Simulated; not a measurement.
# Zr3Si2: what a guessed cell relaxes into

Where does this trial cell of Zr3Si2 go when cell and atoms are let free?

Method: DFT PBE, scalar-relativistic, plane waves, PAW.

## (1) The structure to begin with

Symmetry: Pm-3m, No. 221, cubic system. The conventional cell has a = 4.635 Å, b = 4.635 Å, c = 4.635 Å, α = 90.00°, β = 90.00°, γ = 90.00°. Zr (site symmetry 4/mmm) is surrounded by 6 Si at 2.32 to 3.28 Å and 8 Zr at 3.28 Å. Si (site symmetry m-3m) has 12 Zr at 3.28 Å as nearest neighbours. Si (site symmetry m-3m) is surrounded by 6 Zr at 2.32 Å.

As a file:

```
CELL_PARAMETERS angstrom
4.63529 0.00000 0.00000
0.00000 4.63529 0.00000
0.00000 0.00000 4.63529
ATOMIC_POSITIONS crystal
Zr 0.00000 0.50000 0.50000
Zr 0.50000 0.00000 0.50000
Zr 0.50000 0.50000 0.00000
Si 0.00000 0.00000 0.00000
Si 0.50000 0.50000 0.50000
```

The cell is invented: random cell by space group and Wyckoff sites (Pm-3m, No. 221). Lengths come from tabulated atomic sizes and are only a guess.

## (2) A first look at the guess

input.yaml reads:

```yaml
crystal:
  lattice:
    - [4.63529243, 0.0, 0.0]
    - [0.0, 4.63529243, 0.0]
    - [0.0, 0.0, 4.63529243]
  atoms:
    - { symbol: Zr, position: [0.0, 0.5, 0.5] }
    - { symbol: Zr, position: [0.5, 0.0, 0.5] }
    - { symbol: Zr, position: [0.5, 0.5, 0.0] }
    - { symbol: Si, position: [0.0, 0.0, 0.0] }
    - { symbol: Si, position: [0.5, 0.5, 0.5] }
basis:
  ecutwfc: 420
kpoints:
  mp_grid: { grid: [4, 4, 4] }
hamiltonian:
  xc: pbe
scf:
  occupations: { method: gaussian, width: 0.1 }
  lower_state_search: "off"
output:
  forces: true
  stress: true
  eigenvalues: true
```

Started as:

```bash
$ dft run input.yaml --threads 1 --pin off --max-ram 2560MiB --backend cpu --events-out ev --progress --plain --runs-dir out
```

The session goes on with these runs: coarse relaxation; spin check on a coarse mesh; final relaxation.

**Question.** What will these runs give? Wanted: conventional cell; volume; energy over the elements; gap on the mesh.

The runs gave:

| quantity | value |
| --- | --- |
| symmetry at the end (tolerance 0.05 Å) | space group Pm-3m (No. 221) |
| conventional cell | a = 4.869 Å, b = 4.869 Å, c = 4.869 Å, α = 90.00°, β = 90.00°, γ = 90.00° |
| volume | 23.08 Å³/atom |
| energy over the elements | +0.20 eV/atom |
| gap on the mesh | none (metal) |

In words: The space group Pm-3m (No. 221) is kept, and the volume per atom grows by 15.9 % from the first guess. The formation energy is positive, so the separate elements lie lower. No finished test with a distortion of lower symmetry is shown, so the end may be a saddle point. Other magnetic orders were not searched.

Wall-clock times with 5 atoms in the input, where recorded: PBE single point (2 runs), 1.7 to 8.5 s each; PBE cell relaxation (2 runs), 5.8 to 27 s each. They ran on one thread of AMD EPYC 7R43 (Zen 3). This isn't a like-for-like benchmark. The hosts were shared with other jobs. The program was a development build.
